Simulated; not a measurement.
**SnS under changes of volume**

One of the cells (22.789 Å³/atom); the others are scaled copies at fixed shape and fractional positions:

```
Sn S
1.0
     2.28523   -2.75952    0.00000
     2.28523    2.75952    0.00000
     0.00000    0.00000    3.61376
Sn S
1 1
Direct
  0.00000 0.00000 0.00000
  0.50000 0.50000 0.50000
```

The cell was built by a generator and needn't be a form met in nature.

| Item | Value |
| --- | --- |
| Program | unnamed code |
| Functional | PBE |
| Potentials or basis | built-in PAW |
| Cutoff | 420 eV (not typed: the program's choice for these potentials) |
| k mesh | 8 × 8 × 7 |
| Occupations | fermi-dirac, width 0.05 eV |
| Spin | no spin polarisation |

```tsv
volume (Å³/atom)	energy over the lowest point (meV/atom)	pressure (GPa)
21.422	18.61	4.0
21.877	8.88	2.7
22.333	2.74	1.5
22.789	0.00	0.3
23.245	?	?
23.700	3.97	-1.7
24.156	10.02	-2.6
```

Question: What does the run at 23.245 Å³/atom give?

Answer: Energy over the lowest point 0.52 meV/atom; pressure -0.7 GPa.

Worked out: A Birch-Murnaghan fit of order 3 (a polynomial in V^(-2/3)) to the other rows has its minimum at 22.94 Å³/atom with B0 = V·E''(V) = 54 GPa and B' = 2.9 at fixed shape and positions, which overstates the stiffness. It gives 0.53 meV/atom at 23.245 Å³/atom, against the run's 0.52, and -dE/dV = -0.7 GPa, against -0.7.

Energies are extrapolated to zero smearing.

Run times: 7 timed runs behind this (PBE single point; inputs of 2 atoms) needed 1.7 to 2 s of wall time each (median 1.9 s), on one thread of Intel Xeon at 2.3 GHz. Launch command: `dft run input.yaml --threads 1 --pin off --max-ram 3584MiB --backend cpu --events-out ev --progress --plain --runs-dir out`. The hosts were shared with other jobs. The program was a development build.
